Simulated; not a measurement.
The cell is MgCdTe2 as one 4-atom ordering (P3m1) on the wurtzite lattice; cell and atoms were relaxed with r2SCAN. Space group P3m1 (No. 156), trigonal; a = 4.607 Å, c = 7.519 Å in the conventional setting, 34.55 Å³ an atom. Mg has 4 Te at 2.80–2.81 Å; Cd has 4 Te at 2.84 Å; Te has 1 Mg at 2.81 Å and 3 Cd at 2.84 Å; Te has 3 Mg at 2.80 Å and 1 Cd at 2.84 Å.

The questions ask for values computed with a plane-wave code on this geometry. Note: simulated data, non-magnetic, for a generated structure that need not be the stable one.

Question: What gap does PBE give, and where are the band edges?

Answer: PBE gives a direct gap of 1.32 eV at Γ.

Question: What does PBE+SOC give for the gap (6×6×4 mesh)?

Answer: PBE+SOC gives a direct gap of 1.06 eV at Γ. The gap differs by -0.26 eV from PBE's.

Question: Estimate the gap with PBE0 on 6×6×2.

Answer: PBE0 gives a direct gap of 2.79 eV at Γ. The gap differs by +1.47 eV from PBE's.

Question: Order these levels by the gap that they give, smallest first.
A. r2SCAN
B. HSE06
C. PBE
D. PBE0

Answer: C (1.32 eV), A (1.84 eV), B (2.17 eV), D (2.79 eV).

Question: What does G0W0@PBE with 412 empty bands, a screening cutoff of 120 eV and a 6×6×2 mesh give?

Answer: 2.18 eV (PBE's gap over the path plus the quasiparticle shift read on the mesh). Over the mesh points the PBE gap of 1.32 eV becomes a quasiparticle gap of 2.18 eV (direct at Γ), a change of +0.86 eV. Renormalisation factors Z lie between 0.73 and 0.79. G0W0 values are finite-basis, finite-mesh values.

Question: Roughly how does the cost of the PBE0 run (6×6×2) compare with r2SCAN's (6×6×4)?

Answer: About 14 times as much (10 core-minutes against 40 core-seconds, on 2 threads of Intel(R) Xeon(R) Processor @ 2.50GHz (Skylake/Cascade Lake), on a shared host).

Question: Going by these computed values, what does each step up buy?

Answer: r2SCAN covers 62 % of the step from PBE to HSE06, while HSE06 needs about 15 times r2SCAN's cost (on a coarser mesh). For gaps to 0.1 eV, spin-orbit coupling (up to 0.26 eV here) has to be included. Among these functionals the gap stays direct.

Only the levels marked +SOC include spin-orbit coupling.

The meshes of the hybrids are coarse, so their gaps aren't converged to the digits shown.

With a shallow d shell on the cation, G0W0 converges slowly in bands and cutoff, so these values are in doubt.
